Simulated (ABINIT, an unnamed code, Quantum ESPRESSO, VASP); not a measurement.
ZrB: 4 runs at one level of theory

```
Zr B
1.0
     3.30629    0.00000    0.00000
     0.00000    3.35484    0.00000
     0.00000    0.00000    2.94334
Zr B
1 1
Cartesian
  0.0000 1.6774 0.4210
  1.6531 0.0000 2.2619
```

The cell comes from a database or a generator and needn't be the stable form of this composition.

Alike in all runs: task single point; functional PBE; k mesh 8 × 8 × 9; occupations fermi-dirac, width 0.05 eV; no spin polarisation; no spin-orbit coupling. Pressure is positive in compression and, in plane waves, holds the error of the finite cutoff, which the unnamed code's Pulay term estimates and takes out.

| program and potentials | plane-wave cutoff (eV) | notes | pressure (GPa) | largest force (eV/Å) |
| --- | --- | --- | --- | --- |
| unnamed code, unnamed-code PAW (earlier soft set) | 420 | Pulay term of +0.04 GPa included | -16.13 | 0.204 |
| ABINIT, JTH PAW PBE v2.0 | 463 | - | -16.22 | 0.204 |
| Quantum ESPRESSO, SSSP 1.3 efficiency PBE | 748 | - | ? | ? |
| VASP, PBE PAW files B, Zr_sv, 520 eV | 520 | - | -16.11 | 0.205 |

Q: Estimate from the other rows what the run with Quantum ESPRESSO, SSSP 1.3 efficiency PBE gave.

A: Pressure -16.23 GPa; largest force 0.202 eV/Å. The other rows, which needn't bracket it: pressure -16.22 to -16.11; largest force 0.204 to 0.205.

Time and hardware:

|  | unnamed code | ABINIT | Quantum ESPRESSO | VASP |
| --- | --- | --- | --- | --- |
| wall time | 3.5 s | - | - | - |
| run on | 1 thread | 1 thread | 1 thread | 1 core |
| processor | Intel Xeon at 2.3 GHz | Arm Neoverse V1 | Arm Neoverse V2 | AMD EPYC 7R43 (Zen 3) |
| launch command | `dft run input.yaml --threads 1 --pin off --max-ram 3584MiB --backend cpu --events-out ev --progress --plain --runs-dir out` | `abinit run.abi > log 2>&1` | `OMP_NUM_THREADS=1 pw.x -in pw.in > pw.out` | `mpirun -np 1 vasp_std > vasp.out` |

Each run was timed once on a shared host, so it is rough. A time includes anything else that the run computed. The unnamed code was a development build. Quantum ESPRESSO was version 7.5.
